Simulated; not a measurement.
Computed with an electronic-structure code, DFT PBE, scalar-relativistic, plane waves, PAW. All cells share a 420 eV cutoff and Γ-centred k meshes spaced at most about 0.3 Å⁻¹ (about 0.25 or finer for metals, 2π included). No spin polarisation.

All energies are static (0 K, no zero-point motion).

Compare these two cells of Mg2Br3, each relaxed at this level.

A.

```cif
data_structure
_symmetry_space_group_name_H-M 'Pm-3m'
_symmetry_Int_Tables_number 221
_cell_length_a 5.2589
_cell_length_b 5.2589
_cell_length_c 5.2589
_cell_angle_alpha 90.000
_cell_angle_beta 90.000
_cell_angle_gamma 90.000
_cell_volume 145.44
loop_
_atom_site_label
_atom_site_type_symbol
_atom_site_symmetry_multiplicity
_atom_site_Wyckoff_symbol
_atom_site_fract_x
_atom_site_fract_y
_atom_site_fract_z
_atom_site_occupancy
Mg1 Mg 1 a 0.00000 0.00000 0.00000 1
Mg2 Mg 1 b 0.50000 0.50000 0.50000 1
Br1 Br 3 c 0.00000 0.50000 0.50000 1
```

B.

```cif
data_structure
_symmetry_space_group_name_H-M 'P-3m1'
_symmetry_Int_Tables_number 164
_cell_length_a 4.1128
_cell_length_b 4.1128
_cell_length_c 10.4711
_cell_angle_alpha 90.000
_cell_angle_beta 90.000
_cell_angle_gamma 120.000
_cell_volume 153.39
loop_
_atom_site_label
_atom_site_type_symbol
_atom_site_symmetry_multiplicity
_atom_site_Wyckoff_symbol
_atom_site_fract_x
_atom_site_fract_y
_atom_site_fract_z
_atom_site_occupancy
Mg1 Mg 2 d 0.33333 0.66667 0.17295 1
Br1 Br 1 a 0.00000 0.00000 0.00000 1
Br2 Br 2 d 0.33333 0.66667 0.69671 1
```

Task: Which form is favoured at zero pressure, and by what margin per atom?

Result: B is lower, by 140 meV/atom. A has space group Pm-3m (No. 221), 29.1 Å³/atom and no gap on its mesh; B has space group P-3m1 (No. 164), 30.7 Å³/atom and no gap. Counting Br atoms around Mg (those within 1.25 times the shortest such distance or 1.15 times the sum of covalent radii; a plus sign parts nearer from farther groups; the shortest distance is added where it is long for a bond; a slash parts the counts of unlike sites), A has Mg 6/12 from 3.7 Å and B has Mg 3+3. In A, Mg on its first site is surrounded by 12 Br at 3.72 Å (long contacts); Mg on its second site is surrounded by 6 Br at 2.63 Å; Br has 2 Mg at 2.63 Å, 4 Mg at 3.72 Å and 8 Br at 3.72 Å. In B, Mg is surrounded by 3 Br at 2.74 Å and 3 Br at 2.99 Å; Br on a site of symmetry -3m is surrounded by 6 Mg at 2.99 Å; Br on a site of symmetry 3m is surrounded by 3 Mg at 2.74 Å. Both come from invented guesses.

No dispersion correction is applied, so the spacing and binding between layers, chains or molecules are poorly described (P-3m1), and this can change margins and order among such cells. In Pm-3m, P-3m1 an odd number of electrons in the primitive cell allows no gap without spin; a larger cell or a magnetic state could open one. Cells relaxed within their symmetry can be saddle points.
